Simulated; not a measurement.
All numbers below come from DFT PBE, scalar-relativistic, plane waves, PAW. All cells share a 420 eV cutoff and Γ-centred k meshes spaced at most about 0.3 Å⁻¹ (2π included). No spin polarisation.

These are static total energies at zero pressure.

Two relaxed structures of Sn₄SeS₃:

A. Space group Cm (No. 8), monoclinic, a = 24.037 Å, b = 4.120 Å, c = 4.339 Å, β = 99.6°. Sn on its first site has 1 S at 2.62 Å, 2 Se at 2.89 Å and 2 Se at 3.11 Å; Sn on its second site has 2 S at 2.73 Å, 1 Se at 2.76 Å and 2 S at 3.32 Å; Sn on its third site has 3 S at 2.61–2.72 Å; Se is surrounded by 3 Sn at 2.76–2.89 Å and 2 Sn at 3.11 Å; S on its first site is surrounded by 3 Sn at 2.62–2.73 Å; 3 more sites not described.

B. Space group Pm (No. 6), monoclinic, a = 4.514 Å, b = 4.064 Å, c = 11.507 Å, β = 90.0°. Around Sn on its first site lie 2 S at 2.69 Å and 1 Se at 2.80 Å; Sn on its second site is surrounded by 1 S at 2.66 Å, 2 Se at 2.80 Å and 2 Se at 3.32 Å; Sn on its third site has 3 S at 2.64–2.69 Å; around Se lie 3 Sn at 2.80 Å; S on its first site has 3 Sn at 2.64–2.69 Å; 3 more sites not described.

Question: Which form is favoured at zero pressure, and by what margin per atom?

Answer: B is lower, by 11 meV/atom. A has space group Cm (No. 8), 26.5 Å³/atom and a gap of 0.63 eV on its mesh; B has space group Pm (No. 6), 26.4 Å³/atom and a gap of 0.82 eV. Counting S or Se atoms around Sn (for each partner element, those within 1.25 times its shortest distance or 1.15 times the sum of covalent radii, where it is the nearest in units of that sum or under 1.3; a plus sign parts groups by distance over the sum of covalent radii; a slash parts the counts of unlike sites), A has Sn 3/3+2/5 and B has Sn 3/3+2. Origin: A, invented, then shaken at random and relaxed again; B, invented.

No dispersion correction is applied, so the spacing and binding between layers, chains or molecules are poorly described (Cm, Pm), and this can change margins and order among such cells. Kohn–Sham gaps at this level usually fall short of measured ones. Cells relaxed within their symmetry can be saddle points.
